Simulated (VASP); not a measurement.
Wanted: the native input for a VASP 6.6.1 run.

| Quantity | Value |
| --- | --- |
| Task | single point |
| Functional | PBE |
| Potentials or basis | VASP PAW PBE potentials, release 64 (Ga_d, In_d, As) |
| Cutoff | 520 eV |
| k mesh | 8 × 8 × 8 |
| Occupations | fermi-dirac, width 0.02 eV |
| Spin | no spin polarisation |
| Dipole correction | no |
| Further INCAR settings | ALGO = Fast; EDIFF = 1e-06; NBANDS = 26 |

The structure of InGaAs2 lies in POSCAR:

```
InGaAs2
1.0
    1.9812012120      1.2025305436      6.8182496381
   -1.9812012120      1.2025305436      6.8182496381
    0.0000000000     -2.4050610872      6.8182496381
Ga In As
1 1 2
Direct
    1.0001092589      0.0001092589     -0.0014307153
    0.5031134988      0.5031134988      0.4890943245
    0.3674523419      0.3674523419      0.3772844550
    0.8793249004      0.8793249004      0.8850519358
```

The cell was built by a generator and needn't be a form met in nature.

The cell isn't the ideal one: uniaxial_x strain -4.9%.

The input as run:

INCAR

```
PREC = Accurate
ENCUT = 520
EDIFF = 1E-6
ISMEAR = -1
SIGMA = 0.02
LREAL = F
LASPH = T
NELM = 100
ALGO = Fast
ISIF = 2
LWAVE = F
LCHARG = F
GGA = PE
NBANDS = 26
```

KPOINTS

```
Automatic mesh
0
Gamma
  8 8 8
```

Potentials or basis: VASP PAW PBE potentials, release 64 (Ga_d, In_d, As).

The run is started by

```sh
$ cat potpaw_PBE.64/Ga_d/POTCAR potpaw_PBE.64/In_d/POTCAR potpaw_PBE.64/As/POTCAR > POTCAR
$ mpirun -np 1 vasp_std > vasp.out
```

It gave:

- Pressure: 6.0 GPa
- Largest force: 0.068 eV/Å
- Band gap on the k mesh: 0.05 eV, indirect (least direct gap 0.23 eV)

Caveat: spin-orbit coupling is left out, which moves the levels of the heavy elements.

Run time: 16 min on 1 thread of AMD EPYC 9R45 96-Core Processor (Zen 5), on a shared host, peak memory 0.65 GiB.
